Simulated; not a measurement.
A plane-wave DFT run (scalar-relativistic PAW potentials unless the input names others): input and command.

```yaml
crystal:
  lattice:
    - [3.0668484125, 0.0, 0.0]
    - [-1.5334242063, 2.6559686348, 0.0]
    - [0.0, 0.0, 42.3398897016]
  atoms:
    - { symbol: Xx, position: [0.3333333334, 0.6666666667, 0.4706512737] }
    - { symbol: Ta, position: [0.6727736374, 0.3455472747, 0.4122939231] }
    - { symbol: C, position: [0.0032815299, 0.0065630597, 0.4406574965] }
    - { symbol: Ta, position: [0.1666666666, 0.3333333333, 0.5876820036] }
    - { symbol: Ta, position: [0.8272959882, 0.6545919765, 0.5293464302] }
    - { symbol: C, position: [0.4971263937, -0.0057472126, 0.5593688728] }
  periodic: [true, true, false]
basis:
  ecutwfc: 420
kpoints:
  mp_grid: { grid: [18, 18, 1] }
hamiltonian:
  xc: pbe
  dispersion: d3bj
scf:
  occupations: { method: gaussian, width: 0.1 }
  max_iter: 50
output:
  forces: true
  eigenvalues: true
  stress: true
```

```bash
dft run input.yaml --threads 2 --pin off --max-ram 5120MiB --backend cpu --events-out ev --progress --plain --runs-dir out
```

What will the program do with this input?

The program refuses it, because of an unknown element (crystal.atoms[0].symbol: "Ta" → "Xx"). With the sound run's settings it is accepted.

Abridged log:
```
Error: YAML parse error: error: line 7 column 17: `Xx` is not an element symbol (H … Og, case-exact)
 --> <input>:7:17
  |
5 |     - [0.0, 0.0, 42.3398897016]
6 |   atoms:
7 |     - { symbol: Xx, position: [0.3333333334, 0.6666666667, 0.4706512737] }
  |                 ^ `Xx` is not an element symbol (H … Og, case-exact)
8 |     - { symbol: Ta, position: [0.6727736374, 0.3455472747, 0.4122939231] }
9 |     - { symbol: C, position: [0.0032815299, 0.0065630597, 0.4406574965] }
  |
```